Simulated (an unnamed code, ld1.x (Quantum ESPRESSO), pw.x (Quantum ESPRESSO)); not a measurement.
**From atom to crystal: TM potential for Sr**

```
Element                 : Sr
Generator               : ld1.x (Quantum ESPRESSO) 7.5
Type                    : norm-conserving Troullier–Martins (Kleinman–Bylander form)
Functional              : PBEsol
Relativity              : scalar-relativistic
Frozen core             : [Kr]
Valence charge          : 2
Reference configuration : 4d0 5s2 5p0
Partial waves           : 5p (bound, empty): rc 4.26 bohr; 4d (bound, empty): rc 2.94 bohr; 5s (bound): rc 3.38 bohr
Local potential         : the s channel
Core correction         : none
```

Atomic tests: cutoffs needed: 6 Ry and 8 Ry (the cutoffs (Ry, on a coarse ladder) from which the occupation-weighted sum of valence levels, in a spherical-Bessel basis at the reference potential, stays within 10 and 1 mRy of its value at 400 Ry) The cutoffs count occupied waves only; the empty 4d level needs 15 Ry at the loose tolerance.; ghost test: no extra level below or beside the all-electron valence levels (p, d, s, f tested) (spherical-Bessel basis up to 400 Ry, 20 bohr box); largest excitation error: +314 meV (all-electron minus pseudo) for 4d1 5s0 5p0, out of 7 test configurations.

Crystal test: bcc Sr in pw.x 7.5, no spin, 10³ k-points, Fermi–Dirac smearing 0.01 Ry, cutoffs 35/140 Ry. The reference is all-electron LAPW (unnamed code) with the same functional, mesh and smearing; V0 and B0 come from Birch–Murnaghan fits to the pressures at five volumes. Errors are pseudo minus all-electron; Δ is the rms difference of the E(V) curves that follow from these fits, minima aligned, over ±6 % about the mean V0. Mesh and smearing are coarse, so the numbers serve the comparison and aren't converged zero-temperature values; the lattice is a test structure that the element need not adopt.

All-electron: a0 = 4.692 Å (V0 = 51.65 Å³/atom), B0 = 12.0 GPa.

**Question.** How far does the potential miss the all-electron equation of state?

**Answer.** mean pressure error (GPa): -0.59. The pressure does not cross zero within the volumes sampled, so no fit is given. The largest radius (4.26 bohr) exceeds half the bond length (3.84 bohr), so the spheres overlap, which is one possible source of error among others. This is a poor potential for the solid.

```tsv
V (Å³/atom)	P all-electron (GPa)	P pseudo (GPa)
49.066	0.67	-0.07
50.357	0.32	-0.34
51.648	-0.00	-0.58
52.939	-0.29	-0.80
54.230	-0.54	-1.00
```

**Question.** At the middle volume, how do free energy and pressure move when the wave cutoff is lowered (ecutrho kept at four times it)?

**Answer.**

```json
{"cutoff (Ry)": "16", "shift of F (meV/atom)": "+12.0", "shift of P (GPa)": "-0.19"}
{"cutoff (Ry)": "21", "shift of F (meV/atom)": "+0.5", "shift of P (GPa)": "-0.00"}
{"cutoff (Ry)": "28", "shift of F (meV/atom)": "+0.2", "shift of P (GPa)": "+0.00"}
```

The run at the middle volume (47 k-points, 7 iterations) took about 5.1 s on one core of a shared host (Neoverse-V1, 32 threads, 247 GiB, load 9).
